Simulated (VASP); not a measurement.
# Settings for LiCl: optical spectrum of independent particles

LiCl, Fm-3m (no. 225), 2 atoms in the cell. LDA, independent-particle dielectric function; PAW potentials Cl, Li_sv (LDA set). VASP 6.6.1.

Wanted: ε at zero frequency, electronic within 1 %; spectrum (imaginary part of ε) within 10 %.

POSCAR:
```
LiCl
1.0
    0.0000000000      2.5647700000      2.5647700000
    2.5647700000      0.0000000000      2.5647700000
    2.5647700000      2.5647700000      0.0000000000
Cl Li
1 1
Direct
    0.5000000000      0.5000000000      0.5000000000
    0.0000000000      0.0000000000      0.0000000000
```

The series start from Bands in all (NBANDS): 15; Plane-wave cutoff (eV): 550; Energy points: 2000; k mesh: 9 × 9 × 9; Precision mode: Accurate; Electronic algorithm: Normal. Each series keeps the choices made before it, and each single choice may use up half of a tolerance. Times cover all steps of a run.

## Bands in all (NBANDS)

| Bands in all (NBANDS) | ε at zero frequency, electronic | Spectrum (imaginary part of ε), largest deviation against the largest value | Time (s) |
|---|---|---|---|
| 8 | 2.962 | 23 % | 8.6 |
| 11 | 3.285 | 8.5 % | 9.0 |
| 15 | 3.366 | 1 % | 9.8 |
| 21 | 3.383 | 1.1 % | 11 |
| 29 | 3.388 | 1.1 % | 10 |
| 45 (reference) | 3.391 | 0 % | 11 |

Chosen: 21, the loosest value from which every tighter one stays within half of the tolerance.

## Plane-wave cutoff (eV)

| Plane-wave cutoff (eV) | ε at zero frequency, electronic | Spectrum (imaginary part of ε), largest deviation against the largest value | Time (s) |
|---|---|---|---|
| 300 | 3.32 | 30 % | 3.9 |
| 380 | 3.364 | 18 % | 5.5 |
| 450 | 3.381 | 4.5 % | 7.6 |
| 550 | 3.383 | 0.51 % | 11 |
| 680 (reference) | 3.384 | 0 % | 10 |

Chosen: 450.

## Energy points

| Energy points | ε at zero frequency, electronic | Spectrum (imaginary part of ε), largest deviation against the largest value | Time (s) |
|---|---|---|---|
| default | 3.381 | 3.2 % | 7.3 |
| 1500 | 3.381 | 1.2 % | 7.6 |
| 2000 | 3.381 | 0.27 % | 7.6 |
| 4000 (reference) | 3.381 | 0 % | 8.5 |

Chosen: default.

## k mesh

| k mesh | ε at zero frequency, electronic | Spectrum (imaginary part of ε), largest deviation against the largest value | Time (s) |
|---|---|---|---|
| 4 × 4 × 4 | 3.496 | 134 % | 5.4 |
| 5 × 5 × 5 | 3.413 | 60 % | 5.5 |
| 7 × 7 × 7 | 3.383 | 34 % | 5.9 |
| 9 × 9 × 9 | 3.381 | 24 % | 7.3 |
| 12 × 12 × 12 | 3.381 | 19 % | 9.8 |
| 15 × 15 × 15 | 3.381 | 14 % | 13 |
| 18 × 18 × 18 | 3.381 | 8.3 % | 18 |
| 23 × 23 × 23 | 3.381 | 3.4 % | 30 |
| 29 × 29 × 29 (reference) | 3.381 | 0 % | 49 |

Chosen: 23 × 23 × 23.

## Precision mode

| Precision mode | ε at zero frequency, electronic | Spectrum (imaginary part of ε), largest deviation against the largest value | Time (s) |
|---|---|---|---|
| Accurate | 3.381 | 0 % | 30 |
| Normal | 3.381 | 0.04 % | 14 |
| Single | 3.381 | 0.013 % | 28 |

Chosen: Normal, the fastest of those that stay within half of the tolerance.

## Electronic algorithm

| Electronic algorithm | ε at zero frequency, electronic | Spectrum (imaginary part of ε), largest deviation against the largest value | Time (s) |
|---|---|---|---|
| Normal | 3.381 | 0 % | 14 |
| Fast | 3.381 | 0.04 % | 15 |

Chosen: Normal; no other choice that stays within half of the tolerance saves 30 % of the time.

## All choices together

| Input | ε at zero frequency, electronic | Spectrum (imaginary part of ε), largest deviation against the largest value | Time (s) |
|---|---|---|---|
| bands, energy points, smearing and complex shift left to the defaults, ground-state mesh (naive) | 3.119 | 14 % | 7.7 |
| chosen settings | 3.381 | 5.5 % | 14 |
| reference settings throughout | 3.391 | 0 % | 113 |

The tolerance is met.

## The input

INCAR.step1:
```
SYSTEM = LiCl
PREC = Normal ; ENCUT = 450
ISMEAR = 0 ; SIGMA = 0.02
EDIFF = 1E-7 ; LASPH = .TRUE.
KPAR = 4 ; LWAVE = .FALSE.
LCHARG = .TRUE. ; GGA = CA
```

INCAR.step2:
```
SYSTEM = LiCl
PREC = Normal ; ENCUT = 450
ISMEAR = 0 ; SIGMA = 0.05
EDIFF = 1E-6 ; LASPH = .TRUE.
KPAR = 4 ; LWAVE = .FALSE.
LCHARG = .FALSE. ; ICHARG = 11
LOPTICS = .TRUE. ; NBANDS = 21
CSHIFT = 0.1 ; ALGO = Normal
GGA = CA
```

KPOINTS.step1:
```
k-points
0
Gamma
  9 9 9
```

KPOINTS.step2:
```
Automatic mesh
0
Gamma
  23 23 23
  0 0 0
```

Commands (each step's output is kept before the next begins):
```
cat potpaw_LDA.64/Cl/POTCAR potpaw_LDA.64/Li_sv/POTCAR > POTCAR
cp INCAR.step1 INCAR
cp KPOINTS.step1 KPOINTS
mpirun -np 4 vasp_std > vasp.out
cp INCAR.step2 INCAR
cp KPOINTS.step2 KPOINTS
mpirun -np 4 vasp_std > vasp.out
```

Limits: The pull between electron and hole is left out; the onset follows the functional's gap, which semilocal functionals usually make too small; spectra are compared up to 20 eV.

The chosen input took VASP 6.6.1 14 s on 4 cores (Intel Xeon Platinum 8124M @ 3.00GHz (Skylake/Cascade Lake)), a shared host.

## An input that fails: CSHIFT 1.5

It runs to its end, but against the unchanged starting input it is off by 1.7 % in the ε at zero frequency, electronic, 48 % in the spectrum (imaginary part of ε).

Changes against the starting input:
```
(step 2)
- CSHIFT = 0.1
+ CSHIFT = 1.5
```
